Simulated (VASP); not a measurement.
Wanted: the native input for a VASP 6.6.1 run.

```
Task                               : band structure
Functional                         : HSE06
Potentials or basis                : VASP PAW PBE potentials, release 64 (Ga_d, Al, N)
Cutoff                             : 520 eV
k mesh                             : 7 × 7 × 4
Occupations                        : gaussian, width 0.02 eV
Spin                               : no spin polarisation
Grid for exact exchange (PRECFOCK) : Fast
Screening parameter                : 0.2 1/A
Further INCAR settings             : ALGO = Normal; EDIFF = 1e-07; NBANDS = 21
```

AlGaN2:

```
Ga Al N
1.0
     3.14482    0.00000    0.00000
    -1.57241    2.72349    0.00000
     0.00000    0.00000    5.09569
Ga Al N
1 1 2
Direct
  0.66667 0.33333 0.50194
  0.33333 0.66667 0.99950
  0.66667 0.33333 0.88650
  0.33333 0.66667 0.37206
```

The cell comes from a database or a generator and needn't be the stable form of this composition.

The input as run:

POSCAR

```
AlGaN2                                  
1.0
    3.1448194078      0.0000000000      0.0000000000
   -1.5724097039      2.7234934899      0.0000000000
    0.0000000000      0.0000000000      5.0956852983
  Ga              Al              N             
     1     1     2
Direct
     0.6666666699999979    0.3333333300000021    0.5019447620047106
     0.3333333300000021    0.6666666699999979    0.9995006908411854
     0.6666666699999979    0.3333333300000021    0.8864952518478603
     0.3333333300000021    0.6666666699999979    0.3720592953062490
```

INCAR.step1

```
SYSTEM = AlGaN2
ALGO = Normal ; EDIFF = 1E-5
ENCUT = 520 ; GGA = PE
ISIF = 2 ; ISMEAR = 0
KPAR = 4 ; LASPH = .True.
LCHARG = .False. ; LREAL = .False.
LWAVE = .True. ; NBANDS = 21
NELM = 80 ; PREC = Accurate
SIGMA = 0.02
```

INCAR.step2

```
SYSTEM = AlGaN2
ALGO = Normal ; EDIFF = 1E-7
ENCUT = 520 ; GGA = PE
HFSCREEN = 0.2 ; ISIF = 2
ISMEAR = 0 ; ISTART = 1
KPAR = 4 ; LASPH = .True.
LCHARG = .False. ; LHFCALC = .True.
LREAL = .False. ; LWAVE = .False.
NBANDS = 21 ; NELM = 80
PREC = Accurate ; PRECFOCK = Fast
SIGMA = 0.02
```

KPOINTS

```
k-points
0
Gamma
  7 7 4
  0 0 0
```

KPOINTS_OPT

```
path GMKGALHA,LM,KH
12
line-mode
reciprocal
 0.0000000000  0.0000000000  0.0000000000  G
 0.5000000000  0.0000000000  0.0000000000  M

 0.5000000000  0.0000000000  0.0000000000  M
 0.3333333333  0.3333333333  0.0000000000  K

 0.3333333333  0.3333333333  0.0000000000  K
 0.0000000000  0.0000000000  0.0000000000  G

 0.0000000000  0.0000000000  0.0000000000  G
 0.0000000000  0.0000000000  0.5000000000  A

 0.0000000000  0.0000000000  0.5000000000  A
 0.5000000000  0.0000000000  0.5000000000  L

 0.5000000000  0.0000000000  0.5000000000  L
 0.3333333333  0.3333333333  0.5000000000  H

 0.3333333333  0.3333333333  0.5000000000  H
 0.0000000000  0.0000000000  0.5000000000  A

 0.5000000000  0.0000000000  0.5000000000  L
 0.5000000000  0.0000000000  0.0000000000  M

 0.3333333333  0.3333333333  0.0000000000  K
 0.3333333333  0.3333333333  0.5000000000  H
```

Potentials or basis: VASP PAW PBE potentials, release 64 (Ga_d, Al, N).

The run is started by

```sh
$ cat potpaw_PBE.64/Ga_d/POTCAR potpaw_PBE.64/Al/POTCAR potpaw_PBE.64/N/POTCAR > POTCAR
$ cp INCAR.step1 INCAR
$ mpirun -np 4 vasp_std > vasp.out
$ cp INCAR.step2 INCAR
$ mpirun -np 4 vasp_std > vasp.out
```

Results of the run:

```json
{"Pressure": "-0.8 GPa", "Largest force": "0.090 eV/Å", "Band gap on the k mesh": "4.23 eV, direct", "Band gap along the path": "4.23 eV, direct"}
```

Caveat: the PAW data sets were made with another functional, which shifts forces and pressure a little.

Run time: 28 min on 4 MPI ranks on Intel(R) Xeon(R) 6975P-C (Granite Rapids), on a shared host, peak memory 0.37 GiB a rank.
